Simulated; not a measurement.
Level of theory: DFT PBE, scalar-relativistic, plane waves, PAW. Settings: cutoff 420 eV, Γ-centred meshes spaced at most about 0.3 Å⁻¹ (2π included), Gaussian smearing. Spin is collinear.

These are static total energies at zero pressure.

Compare these two cells of CrCoC₆N₆, each relaxed at this level.

1. (parallel moments up to 2.1 μB) Space group Fm-3m (No. 225), cubic, a = 10.149 Å. Cr has 6 C at 2.04 Å; Co is surrounded by 6 N at 1.87 Å; C has 1 N at 1.16 Å and 1 Cr at 2.04 Å; around N lie 1 C at 1.16 Å and 1 Co at 1.87 Å.

2. (parallel moments up to 2.2 μB) Space group Fm-3m (No. 225), cubic, a = 10.051 Å. Around Cr lie 6 N at 1.99 Å; Co has 6 C at 1.87 Å; C has 1 N at 1.16 Å and 1 Co at 1.87 Å; around N lie 1 C at 1.16 Å and 1 Cr at 1.99 Å.

Question: Which placement of the atoms is lower in energy, and by how much?

Answer: Cell 2 is lower, by 176 meV/atom. The two share one framework of sites and differ in which element sits where. Cell 1 has space group Fm-3m (No. 225), 18.7 Å³/atom and a gap of 1.85 eV on its mesh; cell 2 has space group Fm-3m (No. 225), 18.1 Å³/atom and a gap of 2.19 eV. The shortest distance is 1.16 Å (C–N) in cell 1 and 1.16 Å (C–N) in cell 2. Even the lower one lies +0.17 eV/atom against the reference forms of the elements (uncorrected), so neither is stable at this level. Both come from invented guesses.

Kohn–Sham gaps at this level usually fall short of measured ones. Another magnetic order may lie lower. Cells relaxed within their symmetry can be saddle points.
